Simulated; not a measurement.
Crystal: YAu2.

```
Y Au
1.0
     4.24998    0.00000    0.00000
     0.00000    4.24998    0.00000
     0.00000    0.00000    4.21099
Y Au
1 2
Direct
  0.00000 0.00000 0.00000
  0.00000 0.50000 0.50000
  0.50000 0.00000 0.50000
```

The cell was built by a generator and needn't be a form met in nature.

```yaml
Program: an electronic-structure code
Task: relaxation of cell and atoms
Functional: PBEsol
Potentials_or_basis: built-in PAW
Cutoff: "420 eV (not typed: the program's choice for these potentials)"
k_mesh: 6 × 6 × 6
Occupations: fermi-dirac, width 0.05 eV
Spin: no spin polarisation
```

At the start: volume 25.35 Å³/atom.

Problem. Where does the relaxation end?

Solution. It ends after 5 steps and the volume is 23.89 Å³/atom (-5.8 %); space group P4/mmm (No. 123, to 0.05 Å).

Step by step:
| step | energy change (eV) | largest force (eV/Å) | volume (Å³) |
| --- | --- | --- | --- |
| 1 | 0.0000 | 0.0000 | 76.06 |
| 2 | -0.0556 | 0.0000 | 72.66 |
| 3 | -0.0596 | 0.0000 | 71.64 |
| 4 | -0.0601 | 0.0000 | 71.67 |
| 5 | -0.0595 | 0.0000 | 71.67 |

Final structure:
```yaml
crystal:
  lattice:
    - [4.12297, 0.00000, 0.00000]
    - [0.00000, 4.12297, 0.00000]
    - [0.00000, 0.00000, 4.21588]
  atoms:
    - { symbol: Y, position: [0.00000, 0.00000, 0.00000] }
    - { symbol: Au, position: [0.00000, 0.50000, 0.50000] }
    - { symbol: Au, position: [0.50000, 0.00000, 0.50000] }
```

Caveat: the plane-wave basis is chosen anew once the cell has moved, so the energies of steps on either side of that aren't comparable; the PAW data sets come from PBE, with cores solved anew for the run's functional, which leaves a small shift of forces and pressure.

Time and hardware: the PBEsol cell relaxation behind this (3 atoms in its input) needed 18 s of wall time on 2 threads of Arm Neoverse V1, with a peak memory of 0.4 GiB. The command was `dft run input.yaml --threads 2 --pin off --max-ram 5632MiB --backend cpu --events-out ev --progress --plain --runs-dir out`. The host was shared with other jobs. The program was a development build.
